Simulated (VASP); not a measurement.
Set up this calculation in VASP 6.6.1, as the native input.

* Task: relaxation of the atoms
* Functional: PBE
* Potentials or basis: VASP PAW PBE potentials, release 64 (Ga_d, P)
* Cutoff: 520 eV
* k mesh: 9 × 6 × 1
* Occupations: gaussian, width 0.05 eV
* Spin: no spin polarisation
* Dipole correction: yes
* Further INCAR settings: ALGO = Normal; EDIFF = 1e-06; IBRION = 2; EDIFFG = -0.02; NSW = 90

The structure of GaP lies in POSCAR:

```
GaP
1.0
    3.8928208300      0.0000000000      0.0000000000
    0.0000000000      5.5052800000      0.0000000000
    0.0000000000      0.0000000000     20.3892400000
Ga P
4 4
Direct
    0.0000000000      0.0000000000      0.3568058400
    0.5000000000      0.5000000000      0.4522669600
    0.0000000000      0.0000000000      0.5477330400
    0.5000000000      0.5000000000      0.6431941600
    0.5000000000      0.2500000000      0.3568058400
    0.0000000000      0.7500000000      0.4522669600
    0.5000000000      0.2500000000      0.5477330400
    0.0000000000      0.7500000000      0.6431941600
```

The cell was built by a generator and needn't be a form met in nature.

One way to write it, as run:

INCAR

```
PREC = Accurate
ENCUT = 520
EDIFF = 1E-6
ISMEAR = 0
SIGMA = 0.05
LREAL = False
LASPH = True
NELM = 120
ALGO = Normal
ISIF = 2
LWAVE = False
LCHARG = False
LDIPOL = True
IDIPOL = 3
DIPOL = 0.5 0.5 0.500
GGA = PE
IBRION = 2
NSW = 90
EDIFFG = -0.02
KPAR = 2
```

KPOINTS

```
regular mesh
0
Gamma
  9 6 1
```

Potentials or basis: VASP PAW PBE potentials, release 64 (Ga_d, P).

The run is started by

```console
$ cat potpaw_PBE.64/Ga_d/POTCAR potpaw_PBE.64/P/POTCAR > POTCAR
$ mpirun -np 2 vasp_std > vasp.out
```

It gave:

- Energy gained by relaxing: 159.2 meV/atom
- Ionic steps: 15
- Largest force after relaxing: 0.018 eV/Å
- Band gap on the k mesh: 1.30 eV, indirect (least direct gap 1.87 eV)

Wall time 21 min on 2 MPI ranks on Intel(R) Xeon(R) 6975P-C (Granite Rapids) (shared host), peak memory 0.68 GiB a rank.
